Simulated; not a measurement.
The calculation used DFT PBE, scalar-relativistic, plane waves, PAW. All cells share a 420 eV cutoff and Γ-centred k meshes spaced about 0.3 Å⁻¹ or finer (0.25 for metals, 2π included). No spin polarisation in the final relaxations.

These are static total energies at zero pressure. All come from trial cells, and lower structures may exist.

**Question.** Order these relaxed structures of Hf2SiO4 by energy, lowest first, with the energy over the lowest of them.
A.

Space group C2/m (No. 12). a = 10.987 Å, b = 3.378 Å, c = 5.927 Å, α = 90.00°, β = 102.67°, γ = 90.00°
```csv
atom,site,symmetry,x,y,z
Hf,4i,m,0.7675,0.0000,0.7489
Si,2a,2/m,0.0000,0.0000,0.0000
O,4i,m,0.8141,0.0000,0.4119
O,4i,m,0.6480,0.0000,0.9848
```

B.

Space group Fd-3m:1 (No. 227). a = 8.668 Å, b = 8.668 Å, c = 8.668 Å, α = 90.00°, β = 90.00°, γ = 90.00°
```
atom  site  symmetry       x       y       z
  Hf   16d      .-3m  0.1250  0.8750  0.3750
  Si    8a      -43m  0.2500  0.2500  0.2500
   O   32e       .3m  0.1404  0.1404  0.3596
```

C.

Space group P-3m1 (No. 164). a = 3.207 Å, b = 3.207 Å, c = 16.429 Å, α = 90.00°, β = 90.00°, γ = 120.00°
| atom | site | symmetry | x | y | z |
| --- | --- | --- | --- | --- | --- |
| Hf | 2c | 3m. | 0.0000 | 0.0000 | 0.6711 |
| Si | 1a | -3m. | 0.0000 | 0.0000 | 0.0000 |
| O | 2d | 3m. | 0.3333 | 0.6667 | 0.6108 |
| O | 2d | 3m. | 0.6667 | 0.3333 | 0.7314 |

**Answer.** C (0 meV/atom), A (125 meV/atom), B (160 meV/atom). Forms: C P-3m1; A C2/m; B Fd-3m. Counting O atoms around Hf and Si (those within 1.25 times the shortest such distance or 1.15 times the sum of covalent radii, 1.27 where that leaves under three; a plus sign parts nearer from farther groups; the shortest distance is added where it exceeds 1.18 times the sum of covalent radii): C has Hf 6, Si 6+6 from 4.8 Å; A has Hf 6, Si 4 from 2.4 Å; B has Hf 6, Si 4.

Weakly bound directions are ill-defined at this level, which has no dispersion term (P-3m1), and this can change margins and order among such cells. These runs have no spin–orbit coupling, which can matter for Hf. Kohn–Sham gaps at this level usually fall short of measured ones. The zero gap of Fd-3m may come from the functional, which often closes small gaps, or the cell may be a true semimetal. The P-3m1 cell has imaginary phonons, to 321i cm⁻¹ on its k mesh, which in a cell without a gap can be an artefact. Without a clear test, and held by symmetry: C2/m and Fd-3m. Some candidate types were left out of the draw beforehand, so a known form may be missing.

Cost: 6 of the runs behind this (inputs of 7 to 14 atoms; 2 unconverged or failed) lasted 58 s to 4.8 min of wall time each (median 2.7 min), on one thread of Intel Xeon at 2.5 GHz (Skylake/Cascade Lake). Launch command: `dft run input.yaml --threads 1 --pin off --max-ram 2560MiB --backend cpu --events-out ev --progress --plain --runs-dir out`. The hosts were shared, and the program was a development build.
